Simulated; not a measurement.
# Relaxation: BPO₄

Run with:

```bash
dft run input.yaml --threads 2 --pin off --max-ram 3584MiB --backend cpu --events-out ev --progress --plain --runs-dir out
```

Input:

```yaml
crystal:
  lattice:
    - [0.0, 4.347851, 0.0]
    - [4.347851, 0.0, 0.0]
    - [2.173925, 2.173925, -3.316987]
  atoms:
    - { symbol: O, position: [0.40589, 0.29022, 0.73524] }
    - { symbol: O, position: [0.70978, 0.14113, 0.26476] }
    - { symbol: O, position: [0.85887, 0.97454, 0.73524] }
    - { symbol: O, position: [0.02546, 0.59411, 0.26476] }
    - { symbol: P, position: [0.0, 0.0, 0.0] }
    - { symbol: B, position: [0.75, 0.25, 0.5] }
  symmetry: { tolerance: 0.0003 }
kpoints:
  mp_grid: { grid: [5, 5, 5], shift: [0, 0, 0] }
magnetization:
  spin_polarized: false
scf:
  occupations: { method: fermi_dirac }
  lower_state_search: "off"
hamiltonian:
  pseudopotentials: { kind: paw }
  xc: pbesol
basis:
  ecutwfc: 420
  fft_grid_basis: typed
relax:
  max_steps: 40
  cell: { p_target: 0.0 }
output:
  forces: true
  stress: true
  eigenvalues: true
  bader: true
  populations: true
  elf: true
  write_potential: true
  volumetric_format: npy
  dos:
    e_range: [-12, 8]
    de: 0.05
    projected: { site_lists: { B: [B], O: [O], P: [P] } }
  write_density: true
checkpoint:
  read: saved_state
```

Origin of the cell: a known structure type with other elements, at an estimated volume, so it need not be a known compound.

The smearing width isn't typed, so it takes its default of 0.1 eV.

The saved state is a converged single point of the same cell.

Steps («new basis» is an SCF on plane waves selected anew at the same cell):

| step | ΔF (meV/atom) | max force component (eV/Å) | P (GPa) | volume (Å³) | SCF iterations | step was |
| --- | --- | --- | --- | --- | --- | --- |
| 1 | 0.0 | 3.186 | -9.00 | 62.70 | 5 | accepted |
| 2 | -78.2 | 1.765 | -7.50 | 62.39 | 6 | accepted |
| 3 | -115.5 | 0.663 | 3.17 | 61.47 | 6 | accepted |
| 4 | -119.2 | 0.209 | -0.45 | 62.26 | 6 | accepted |
| 5 | -119.9 | 0.159 | -0.44 | 62.65 | 5 | accepted |
| 6 | -120.1 | 0.078 | -0.09 | 63.74 | 5 | accepted |
| 7 | -120.4 | 0.003 | 0.01 | 63.73 | 4 | accepted |
| 8 | -121.3 | 0.004 | 0.17 | 63.73 | 6 | new basis |
| 9 | -121.2 | 0.002 | -0.02 | 63.89 | 4 | accepted |
| 10 | -121.3 | 0.002 | -0.01 | 63.89 | 5 | new basis |

Before:

Space group I-4 (No. 82); the run's cell has a = 4.348 Å, b = 4.348 Å, c = 4.523 Å, α = 61.27°, β = 61.27°, γ = 90.00°. Shortest distances: B–O 1.43 Å, O–P 1.63 Å, O–O 2.31 Å, B–P 2.73 Å.

The relaxed structure.

Space group I-4 (No. 82); the run's cell has a = 4.378 Å, b = 4.378 Å, c = 4.549 Å, α = 61.24°, β = 61.24°, γ = 90.00°. Shortest distances: B–O 1.47 Å, O–P 1.54 Å, O–O 2.37 Å, B–P 2.75 Å.

```
CELL_PARAMETERS angstrom
0.00000 4.37794 0.00000
4.37794 0.00000 0.00000
2.18897 2.18897 -3.33325
ATOMIC_POSITIONS crystal
O 0.38625 0.26485 0.74605
O 0.73515 0.13231 0.25395
O 0.86769 0.98910 0.74605
O 0.01090 0.61375 0.25395
P 0.00000 0.00000 0.00000
B 0.75000 0.25000 0.50000
```

- Free energy lowered by: 121.3 meV/atom
- Volume change: 1.89 %
- Final pressure: -0.01 GPa
- Relaxation steps listed: 10

Caveats: the relaxation held the start's symmetry, so the end may be a saddle point.

It ran for 49 s on 2 threads of Arm Neoverse V1, with other jobs on the host, peak memory 0.36 GiB, from a saved density.
